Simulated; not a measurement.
**Trial structures of BaPb₃: starts and ends**

The calculation used an electronic-structure code, DFT PBE, scalar-relativistic, plane waves, PAW. Settings: cutoff 420 eV, Γ-centred meshes spaced at most about 0.3 Å⁻¹, and about 0.25 Å⁻¹ or finer for metals (2π included), Gaussian smearing. No spin polarisation in the final relaxations.

Each guess was relaxed in cell and atoms at zero pressure, within the symmetry of its start. Temperature and zero-point effects are left out. Coordination counts all near atoms (those within 1.25 times the shortest distance at each site; a plus sign parts nearer from farther groups; a slash parts the counts of unlike sites).

| guess | made from | start group | V start (Å³/atom) | end group | V end (Å³/atom) | coordination at the end | gap on mesh (eV) | E over the lowest end (meV/atom) |
| --- | --- | --- | --- | --- | --- | --- | --- | --- |
| 1 | random cell | P6/mmm | 38.9 | P6/mmm | 37.1 | Ba 8, Pb 8 | 0 | 274 |
| 2 | random cell | P-6m2 | 36.8 | P-6m2 | 48.8 | Ba 2, Pb 5/6 | 0 | 477 |
| 3 | MgSc3 type | P-6m2 | 43.3 | P-6m2 | 36.2 | Ba 12, Pb 12/6+6 | 0 | 230 |
| 4 | Sb3Au type | P4/mmm | 32.6 | P4/mmm | 38.8 | Ba 6, Pb 6 | 0 | 537 |
| 5 | ZrCl3 type | P6_3/mcm | 35.3 | P6/mmm | 34.9 | Ba 14, Pb 10 | 0 | 0 |
| 6 | Sb3Au type | Im-3m | 33.1 | ? | ? | ? | ? | ? |

Guess 6 as it starts:

Space group Im-3m (No. 229). a = 6.420 Å, b = 6.420 Å, c = 6.420 Å, α = 90.00°, β = 90.00°, γ = 90.00°
```
atom  site  symmetry       x       y       z
  Ba    2a      m-3m  0.0000  0.0000  0.0000
  Pb    6b    4/mm.m  0.5000  0.0000  0.0000
```

Question: Predict the end of this guess and its energy over the lowest end.

Answer: It ends in space group Im-3m (No. 229), with a = 6.831 Å, 39.9 Å³/atom and no gap. It lies 296 meV/atom over the lowest end, above guess 1 and below guess 2. Counting all near atoms, this end has Ba 6, Pb 6 and the lowest (guess 5) has Ba 14, Pb 10.

```
CELL_PARAMETERS angstrom
-3.41571 3.41571 3.41571
3.41571 -3.41571 3.41571
3.41571 3.41571 -3.41571
ATOMIC_POSITIONS crystal
Ba 0.00000 0.00000 0.00000
Pb 0.00000 0.50000 0.50000
Pb 0.50000 0.00000 0.50000
Pb 0.50000 0.50000 0.00000
```

The zero of energy is the elements' standard structures at the same level; no fitted shifts are applied.

Question: Is the lowest end bound against the elements?

Answer: Yes: its formation energy is −0.28 eV/atom. It lies below the elements, which doesn't yet make it stable against other compounds or structures.

Spin–orbit coupling, which can matter for Pb, is left out. Cells relaxed within their symmetry can be saddle points. A lower structure may well exist outside this small set. Some candidate types were left out of the draw beforehand, so a known form may be missing.

Time and hardware: 6 of the runs behind this (PBE cell relaxation; inputs of 4 atoms) needed 32 s to 3.1 min of wall time each (median 1.8 min), on one thread of Intel Xeon Platinum 8488C (Sapphire Rapids). Launch command: `dft run input.yaml --threads 1 --pin off --max-ram 2560MiB --backend cpu --events-out ev --progress --plain --runs-dir out`. The hosts were shared with other jobs. The program was a development build.
